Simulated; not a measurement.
# Polarity and tunnelling in Mg/BP/ZrB2, part 2 of 7

Wanted: the change of resistance of Mg/BP/ZrB2 with the barrier's polarity. The lower electrode is Mg hcp(0001), the upper one ZrB2 AlB2(0001); the barrier is BP zinc blende(111) (whole bilayers). In the first transport cell, after relaxation, the nearest pair of electrode and barrier is Mg–P at 2.58 Å, along the normal, at the lower face and B–P at 2.94 Å, along the normal, too long for a bond, at the upper one. A gap without bonds adds to the barrier. All share a net of side 3.204 Å, which strains the lower electrode by +0.4 %, the upper one by +0.8 % and the barrier by -0.4 %, against typed lattice constants near PBE's. The first steps treat the bulk electrodes alone.

PBE DFT, plane waves, PAW files (the session's first sound run).

So far: The structure; Layer spacing of the electrode, 2 atoms, electrode Mg hcp(0001); Layer spacing of the electrode, 3 atoms, electrode ZrB2 AlB2(0001).

**4. Relaxing the interfaces, box 41.3 Å, polarity P face on the lower electrode**

System of this step: Mg/BP/ZrB2. The cell holds 18 atoms: 4 Mg, 4 P, 8 B and 2 Zr. Cell: a = 3.204 Å, b = 3.204 Å, c = 41.250 Å, α = 90.0°, β = 90.0°, γ = 120.0°. Vacuum lies along c.

The starting distances are typed guesses, too rough for a quantity that is exponential in distance. A short slab in vacuum serves: only the barrier and the layers next to it are taken over, and later cells can add or drop layers in the barrier's middle. The dipole correction removes the field that unlike faces would set up across the vacuum.

input.yaml

```yaml
crystal:
  lattice:
    - [3.204, 0.0, 0.0]
    - [-1.602, 2.7747453937, 0.0]
    - [0.0, 0.0, 41.2502904751]
  atoms:
    - { symbol: Mg, position: [0.33333333, 0.66666667, 0.1939380283] }
    - { symbol: Mg, position: [0.0, 0.0, 0.2566534145] }
    - { symbol: Mg, position: [0.33333333, 0.66666667, 0.3193688007] }
    - { symbol: Mg, position: [0.0, 0.0, 0.382084187] }
    - { symbol: P, position: [0.0, 0.0, 0.4434170884] }
    - { symbol: B, position: [0.33333333, 0.66666667, 0.4593840414] }
    - { symbol: P, position: [0.33333333, 0.66666667, 0.5072849005] }
    - { symbol: B, position: [0.66666667, 0.33333333, 0.5232518535] }
    - { symbol: P, position: [0.66666667, 0.33333333, 0.5711527126] }
    - { symbol: B, position: [0.0, 0.0, 0.5871196656] }
    - { symbol: P, position: [0.0, 0.0, 0.6350205247] }
    - { symbol: B, position: [0.33333333, 0.66666667, 0.6509874777] }
    - { symbol: B, position: [0.66666667, 0.33333333, 0.6776539566] }
    - { symbol: B, position: [0.0, 0.0, 0.6776539566] }
    - { symbol: Zr, position: [0.33333333, 0.66666667, 0.7204566283] }
    - { symbol: B, position: [0.66666667, 0.33333333, 0.7632593] }
    - { symbol: B, position: [0.0, 0.0, 0.7632593] }
    - { symbol: Zr, position: [0.33333333, 0.66666667, 0.8060619717] }
kpoints:
  mp_grid: { grid: [8, 8, 1] }
scf:
  occupations: { method: fermi_dirac, width: 0.1 }
  max_iter: 150
hamiltonian:
  xc: pbe
efield:
  axis: 3
  dipole_correction: true
relax:
  f_tol: 0.04
  max_steps: 90
output:
  forces: true
```

Launch:

```bash
$ dft run input.yaml --threads 4 --pin off --max-ram 10240MiB --backend cpu --events-out ev --progress --plain --runs-dir out
```

Numbers of over 12 decimals in the logs are rounded to 6 here.

Output:

```text
[...]
Crystal: 18 atoms, lattice volume = 366.727 Å³
Basis set: ecut = 420 eV, 7265 PW (Γ), exchange–correlation on 48×48×576 points (8 copies of the dense FFT grid, shifted against one another)
Bands: 72, of which v1, the nominal top of the filled ones, is band 54 counted from 1 (53 counted from 0)
Symmetry: 6 space group operations
[...]
k-points: 10 of 64 (time reversal used)
[...]
SCF iter   1: F=—  HF=-20333.906263 eV  |F-HF|=—  |Δ(HF+E_count)|=         —  Δρ=1.23e-2  dr2=3.80e1  ethr=1.77e-3  p=-0.109 e·Å  D=-5.39e-2 V/Å  ΔV_dip=2.22 eV  dr2_dipole=4.33e1  V_vac-E_F(+/−)=5.77/3.56 eV  ⟨swp⟩=16.1  Hψ=5652  notcnv=0  defer=11
efield: sawtooth ramp at fractional position 0.9500 (placed from the atoms, in the widest stretch of the axis that holds none; the zero of the levels goes with the place), width 0.1000; the density the first Hamiltonian is built on has a dipole p = -0.109 e·Å; the dipole correction subtracts the counter field D = -5.39e-2 V/Å, which shifts the + side's vacuum level by +2.22 eV against the − side's; the planar-averaged density in the ramp window peaks in size at 2.5e-4 e/Å³
[...]
SCF iter   2: F=—  HF=-20333.473352 eV  |F-HF|=—  |Δ(HF+E_count)|=   4.33e-1  Δρ=4.20e-3  dr2=4.75e0  ethr=1.77e-3  p=-0.035 e·Å  D=-1.71e-2 V/Å  ΔV_dip=0.70 eV  dr2_dipole=6.19e0  V_vac-E_F(+/−)=4.57/3.87 eV  ⟨swp⟩=2.7  Hψ=1006  notcnv=0  defer=29
[...]
SCF iter   7: F=-20333.440035 eV  HF=-20333.440046 eV  |F-HF|=1.07e-5  |Δ(HF+E_count)|=   3.96e-6  Δρ=2.82e-5  dr2=1.35e-5  ethr=3.70e-8  p=-0.034 e·Å  D=-1.67e-2 V/Å  ΔV_dip=0.69 eV  dr2_dipole=6.67e-7  V_vac-E_F(+/−)=4.42/3.73 eV  ⟨swp⟩=4.0  Hψ=2691  notcnv=0
WARN: efield: at this solve's end the planar-averaged density reaches 3.46e-5 e/Å³ inside the ramp window [0.9258, 0.0742] (bound 1e-5 e/Å³); the window's nearer edge stands 4.94 Å from this solve's nearest atom along the axis. Its work functions, free energy, forces, stress, dipole, levels and responses can be off, and this figure does not tell by how much. A short vacuum, a low `basis.ecutwfc` or `basis.ecutrho_ratio` and negative occupations (`scf.occupations.method`) can put density there. See the manual's quickstart, § The vacuum guard
SCF 1 converged in 7 iterations: F = -20333.440035 eV  dr2 = 1.35e-5
[...]
relax step   1: F+E_penalty+E_count = -20333.44003483 eV  Δ(F+E_penalty+E_count) = +0.000e0 eV  max|allowed force component| = 5.004e0 eV/Å  Δτ_max = 0.0000 Å  (7 SCF iters, dr2 threshold 4.00e-5 eV, accepted)
[...]
SCF iter   1: F=—  HF=-20334.371712 eV  |F-HF|=—  |Δ(HF+E_count)|=         —  Δρ=1.05e-2  dr2=2.00e0  ethr=1.83e-3  p=-0.034 e·Å  D=-1.67e-2 V/Å  ΔV_dip=0.69 eV  dr2_dipole=8.21e-2  V_vac-E_F(+/−)=4.40/3.71 eV  ⟨swp⟩=1.0  Hψ=2880  notcnv=0  defer=15
efield: sawtooth ramp at fractional position 0.9500 (handed on by an earlier solve), width 0.1000; the density the first Hamiltonian is built on has a dipole p = -0.034 e·Å; the dipole correction subtracts the counter field D = -1.67e-2 V/Å, which shifts the + side's vacuum level by +0.69 eV against the − side's; the planar-averaged density in the ramp window peaks in size at 1.8e-5 e/Å³
[...]
SCF iter   2: F=—  HF=-20334.212980 eV  |F-HF|=—  |Δ(HF+E_count)|=   1.59e-1  Δρ=7.70e-3  dr2=4.65e-1  ethr=1.83e-3  p=-0.025 e·Å  D=-1.25e-2 V/Å  ΔV_dip=0.52 eV  dr2_dipole=4.50e-3  V_vac-E_F(+/−)=4.23/3.72 eV  ⟨swp⟩=3.0  Hψ=1291  notcnv=0  defer=16
[...]
SCF iter   7: F=-20334.105089 eV  HF=-20334.105095 eV  |F-HF|=5.98e-6  |Δ(HF+E_count)|=   1.47e-5  Δρ=4.40e-5  dr2=1.26e-5  ethr=9.26e-8  p=-0.033 e·Å  D=-1.64e-2 V/Å  ΔV_dip=0.68 eV  dr2_dipole=4.20e-8  V_vac-E_F(+/−)=4.41/3.73 eV  ⟨swp⟩=3.2  Hψ=2613  notcnv=0
[...]
SCF 2 converged in 7 iterations: F = -20334.105089 eV  dr2 = 1.26e-5
relax step   2: F+E_penalty+E_count = -20334.10508890 eV  Δ(F+E_penalty+E_count) = -6.651e-1 eV  max|allowed force component| = 3.906e0 eV/Å  Δτ_max = 0.1914 Å  (7 SCF iters, dr2 threshold 1.00e-4 eV, accepted)
SCF iter   1: F=—  HF=-20335.403567 eV  |F-HF|=—  |Δ(HF+E_count)|=         —  Δρ=1.46e-2  dr2=7.03e0  ethr=3.10e-3  p=-0.033 e·Å  D=-1.64e-2 V/Å  ΔV_dip=0.68 eV  dr2_dipole=1.51e0  V_vac-E_F(+/−)=4.44/3.76 eV  ⟨swp⟩=5.3  Hψ=2029  notcnv=0  defer=13
[...]
SCF iter   7: F=-20335.025312 eV  HF=-20335.025331 eV  |F-HF|=1.90e-5  |Δ(HF+E_count)|=   1.89e-5  Δρ=2.91e-5  dr2=2.27e-5  ethr=9.26e-8  p=-0.033 e·Å  D=-1.61e-2 V/Å  ΔV_dip=0.67 eV  dr2_dipole=4.70e-7  V_vac-E_F(+/−)=4.41/3.74 eV  ⟨swp⟩=3.0  Hψ=2550  notcnv=0
[...]
SCF 3 converged in 7 iterations: F = -20335.025312 eV  dr2 = 2.27e-5
relax step   3: F+E_penalty+E_count = -20335.02531233 eV  Δ(F+E_penalty+E_count) = -9.202e-1 eV  max|allowed force component| = 1.814e0 eV/Å  Δτ_max = 0.1946 Å  (7 SCF iters, dr2 threshold 1.00e-4 eV, accepted)
[...]
relax step   4: F+E_penalty+E_count = -20335.78061117 eV  Δ(F+E_penalty+E_count) = -7.553e-1 eV  max|allowed force component| = 1.303e0 eV/Å  Δτ_max = 0.1928 Å  (6 SCF iters, dr2 threshold 1.00e-4 eV, accepted)
[...]
relax step   5: F+E_penalty+E_count = -20336.22825755 eV  Δ(F+E_penalty+E_count) = -4.476e-1 eV  max|allowed force component| = 7.516e-1 eV/Å  Δτ_max = 0.1944 Å  (6 SCF iters, dr2 threshold 1.00e-4 eV, accepted)
[...]
relax step   6: F+E_penalty+E_count = -20336.47849031 eV  Δ(F+E_penalty+E_count) = -2.502e-1 eV  max|allowed force component| = 6.089e-1 eV/Å  Δτ_max = 0.2000 Å  (6 SCF iters, dr2 threshold 1.00e-4 eV, accepted)
[...]
relax step   7: F+E_penalty+E_count = -20336.57703962 eV  Δ(F+E_penalty+E_count) = -9.855e-2 eV  max|allowed force component| = 5.692e-1 eV/Å  Δτ_max = 0.2000 Å  (7 SCF iters, dr2 threshold 1.00e-4 eV, accepted)
[...]
relax step   8: F+E_penalty+E_count = -20336.57639013 eV  Δ(F+E_penalty+E_count) = +6.495e-4 eV  max|allowed force component| = 4.819e-1 eV/Å  Δτ_max = 0.1775 Å  (7 SCF iters, dr2 threshold 1.00e-4 eV, rejected (line search))
[...]
relax step   9: F+E_penalty+E_count = -20336.60343091 eV  Δ(F+E_penalty+E_count) = -2.639e-2 eV  max|allowed force component| = 9.063e-2 eV/Å  Δτ_max = 0.0683 Å  (9 SCF iters, accepted)
SCF iter   1: F=—  HF=-20336.606820 eV  |F-HF|=—  |Δ(HF+E_count)|=         —  Δρ=1.42e-3  dr2=1.36e-1  ethr=1.31e-3  p=-0.035 e·Å  D=-1.71e-2 V/Å  ΔV_dip=0.71 eV  dr2_dipole=1.18e-1  V_vac-E_F(+/−)=4.45/3.75 eV  ⟨swp⟩=3.1  Hψ=1297  notcnv=0  defer=35
[...]
SCF iter   8: F=-20336.604634 eV  HF=-20336.604634 eV  |F-HF|=5.14e-8  |Δ(HF+E_count)|=   1.12e-8  Δρ=1.56e-6  dr2=5.62e-8  ethr=9.26e-11  p=-0.035 e·Å  D=-1.72e-2 V/Å  ΔV_dip=0.71 eV  dr2_dipole=1.08e-8  V_vac-E_F(+/−)=4.45/3.74 eV  ⟨swp⟩=5.0  Hψ=2345  notcnv=0
[...]
SCF 10 converged in 8 iterations: F = -20336.604634 eV  dr2 = 5.62e-8
relax step  10: F+E_penalty+E_count = -20336.60463381 eV  Δ(F+E_penalty+E_count) = -1.203e-3 eV  max|allowed force component| = 2.579e-2 eV/Å  Δτ_max = 0.0276 Å  (8 SCF iters, accepted)
SCF converged after 8 iterations
Free energy (F): -20336.604634 eV
[...]
Internal energy: -20336.426775 eV  (E = F + TS)
E sigma→0 (E₀):  -20336.515704 eV
Entropy (-TS):   -0.177859 eV (-9.881 meV/atom)
Fermi energy:    5.072614 eV
Dipole field:    D = -0.017337 V/Å  (p = -0.035136 e·Å, saw-weighted, corrected)
Work function:   Φ+ = 4.4470 eV   Φ− = 3.7330 eV
Levels:          The Fermi level and band energies are counted from a zero that moves with the ramp; work functions are not
Vacuum region:   at the solve's end the planar-averaged density reaches 8.83e-5 e/Å³ inside the ramp window [0.9308, 0.0793] (bound 1e-5 e/Å³)
[...]
--- Forces (eV/Å), atoms counted from 1 ---
  atom   1  Mg    -0.00000000     0.00000000     0.00076862
  atom   2  Mg     0.00000000    -0.00000000     0.00144345
  atom   3  Mg    -0.00000000     0.00000000    -0.00076126
  atom   4  Mg     0.00000000    -0.00000000    -0.00143028
  atom   5  P     -0.00000000     0.00000000     0.01202947
  atom   6  B      0.00000000    -0.00000000    -0.02578995
  atom   7  P      0.00000000     0.00000000    -0.00401290
  atom   8  B      0.00000000    -0.00000000     0.01269675
  atom   9  P      0.00000000     0.00000000    -0.01327596
  atom  10  B      0.00000000    -0.00000000     0.01469239
  atom  11  P     -0.00000000     0.00000000    -0.00199475
  atom  12  B      0.00000000    -0.00000000    -0.00081242
  atom  13  B     -0.00000000     0.00000000     0.00143282
  atom  14  B      0.00000000    -0.00000000    -0.00768459
  atom  15  Zr     0.00000000    -0.00000000     0.00247927
  atom  16  B     -0.00000000     0.00000000     0.00146254
  atom  17  B      0.00000000    -0.00000000     0.00369891
  atom  18  Zr    -0.00000000     0.00000000     0.00505337
  max |Σ_I F_I| component: 4.54e-6 eV/Å
--- Relaxed structure (10 steps of the walk, 9 accepted, 0 SCFs on fresh bases) ---
  F+E_penalty+E_count = -20336.60463381 eV   max|allowed force component| = 2.579e-2 eV/Å
  atoms:
    - { symbol: Mg, position: [0.333333, 0.666667, 0.187359] }
    - { symbol: Mg, position: [9.34786613469723e-18, -4.317533985802249e-17, 0.249979] }
    - { symbol: Mg, position: [0.333333, 0.666667, 0.311435] }
    - { symbol: Mg, position: [1.1081040650404612e-17, -4.317533985802249e-17, 0.371772] }
    - { symbol: P, position: [1.0506730755496444e-17, -4.317533985802249e-17, 0.434311] }
    - { symbol: B, position: [0.333333, 0.666667, 0.450244] }
    - { symbol: P, position: [0.333333, 0.666667, 0.498043] }
    - { symbol: B, position: [0.666667, 0.333333, 0.513966] }
    - { symbol: P, position: [0.666667, 0.333333, 0.561794] }
    - { symbol: B, position: [1.077598706934864e-17, -4.317533985802249e-17, 0.577448] }
    - { symbol: P, position: [1.0250229019124063e-17, -4.317533985802249e-17, 0.626452] }
    - { symbol: B, position: [0.333333, 0.666667, 0.638321] }
    - { symbol: B, position: [0.666667, 0.333333, 0.697001] }
    - { symbol: B, position: [-3.3414725989318217e-18, -4.317533985802249e-17, 0.697612] }
    - { symbol: Zr, position: [0.333333, 0.666667, 0.738185] }
    - { symbol: B, position: [0.666667, 0.333333, 0.781171] }
    - { symbol: B, position: [-2.3269841371618388e-18, -4.317533985802249e-17, 0.781089] }
    - { symbol: Zr, position: [0.333333, 0.666667, 0.821826] }
```

It took 59 s on 4 threads of Arm Neoverse V1, shared host; peak memory 0.96 GiB; 3.8 min of CPU time.

Step by step:

```
step  energy less that of the first step (eV)  largest force component (eV/Å)
   1                                   0.0000                          5.0038
   2                                  -0.6651                          3.9059
   3                                  -1.5853                          1.8143
   4                                  -2.3406                          1.3032
   5                                  -2.7882                          0.7516
   6                                  -3.0385                          0.6089
   7                                  -3.1370                          0.5692
   8                                  -3.1364                          0.4819
   9                                  -3.1634                          0.0906
  10                                  -3.1646                          0.0258
```

Relaxation step 8 was tried and not accepted.

Forces are held to the 6 operations that the run works with; a distortion that breaks them can't arise in this run.

The atoms that moved most (Å):

```
atom     dx     dy      dz  length
 B14  0.000  0.000   0.823   0.823
 B13  0.000  0.000   0.798   0.798
 B16  0.000  0.000   0.739   0.739
 B17  0.000  0.000   0.735   0.735
Zr15  0.000  0.000   0.731   0.731
Zr18  0.000  0.000   0.650   0.650
 B12  0.000  0.000  -0.523   0.523
 Mg4  0.000  0.000  -0.425   0.425
```

The relaxed structure:

```cif
data_structure
_symmetry_space_group_name_H-M 'P 1'
_symmetry_Int_Tables_number 1
_cell_length_a 3.2040
_cell_length_b 3.2040
_cell_length_c 41.2503
_cell_angle_alpha 90.000
_cell_angle_beta 90.000
_cell_angle_gamma 120.000
_cell_volume 366.73
loop_
_atom_site_label
_atom_site_type_symbol
_atom_site_fract_x
_atom_site_fract_y
_atom_site_fract_z
_atom_site_occupancy
Mg1 Mg 0.33333 0.66667 0.18736 1
Mg2 Mg 0.00000 0.00000 0.24998 1
Mg3 Mg 0.33333 0.66667 0.31144 1
Mg4 Mg 0.00000 0.00000 0.37177 1
P5 P 0.00000 0.00000 0.43431 1
B6 B 0.33333 0.66667 0.45024 1
P7 P 0.33333 0.66667 0.49804 1
B8 B 0.66667 0.33333 0.51397 1
P9 P 0.66667 0.33333 0.56179 1
B10 B 0.00000 0.00000 0.57745 1
P11 P 0.00000 0.00000 0.62645 1
B12 B 0.33333 0.66667 0.63832 1
B13 B 0.66667 0.33333 0.69700 1
B14 B 0.00000 0.00000 0.69761 1
Zr15 Zr 0.33333 0.66667 0.73818 1
B16 B 0.66667 0.33333 0.78117 1
B17 B 0.00000 0.00000 0.78109 1
Zr18 Zr 0.33333 0.66667 0.82183 1
```

This step gave:

| Item | Value |
| --- | --- |
| free energy | -20336.6046 eV |
| Fermi energy | 5.073 eV |

The largest force component on a free atom ends at 0.026 eV/Å. At one or more of this run's solves the program warned of density in the dipole ramp over its bound, where dipole, forces and levels can be off.

[end of part 2 of 7]

[Logs are printed without paths, hosts, clocks, repeated set-up lines and the standing remarks that a program may print on its own settings, such as how far it seeks lower states.]

[Hosts, paths, dates, database ids (printed as entryN), source tags and the programs' standing remarks are cut or masked in the printed files.]
